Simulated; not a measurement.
# NbN (zincblende): a single-point run

The task is a single-point run on NbN (zincblende). The structure is shown as the input types it.

Method: DFT PBEsol, scalar-relativistic, plane waves, PAW.

1 further run of the same task is left out (it didn't finish).

**1. The system as given**

The structure is cubic, space group F-43m (No. 216). The conventional cell has a = 4.722 Å, b = 4.722 Å, c = 4.722 Å, α = 90.00°, β = 90.00°, γ = 90.00°. Nb (site symmetry -43m) is surrounded by 4 N at 2.04 Å. N (site symmetry -43m) is surrounded by 4 Nb at 2.04 Å.

Structure file:

```xyz
2
Lattice="0.0000 2.3612 2.3612 2.3612 0.0000 2.3612 2.3612 2.3612 0.0000" Properties=species:S:1:pos:R:3 pbc="T T T"
Nb    0.0000    0.0000    0.0000
N     1.1806    1.1806    1.1806
```

**2. The run**

The input, input.yaml:

```yaml
crystal:
  lattice:
    - [0.0, 2.3611527006, 2.3611527006]
    - [2.3611527006, 0.0, 2.3611527006]
    - [2.3611527006, 2.3611527006, 0.0]
  atoms:
    - { symbol: Nb, position: [0.0, 0.0, 0.0], spin: 2.0 }
    - { symbol: "N", position: [0.25, 0.25, 0.25] }
basis:
  ecutwfc: 420
  ecutrho_ratio: 4
kpoints:
  mp_grid: { grid: [10, 10, 10] }
hamiltonian:
  xc: pbesol
scf:
  occupations: { method: gaussian, width: 0.05 }
  max_iter: 60
output:
  forces: true
  stress: true
magnetization:
  spin_polarized: true
  initial_magnetization: 15
```

Run with:

```
$ dft run input.yaml --threads 4 --pin off --max-ram 4096MiB --backend cpu --events-out ev --progress --plain --runs-dir out
```

What happens when this is run?

The run converged and reported no error, with warnings (given moment on shells, seeded moment not kept). Its log warns: «where an SCF of this run starts from atoms to list the orders of its open shells, N (site 1, from 0) starts with 3.00 μB on its 2p shell ...»

In the input, magnetization.initial_magnetization is 15. What could go wrong: unrealistic starting moment. The run ends with a total moment of 0.00 μB. It still converged here, which does not make the setting sound.

Run again and compare: delete magnetization.initial_magnetization (the default then holds).

Run times: of two timed runs behind this (inputs of 2 atoms), the shorter took 5.3 s of wall time and the longer 7.5 s, on 4 threads (processor not recorded). Of these: PBEsol single point, 5.3 s. The program was a development build.
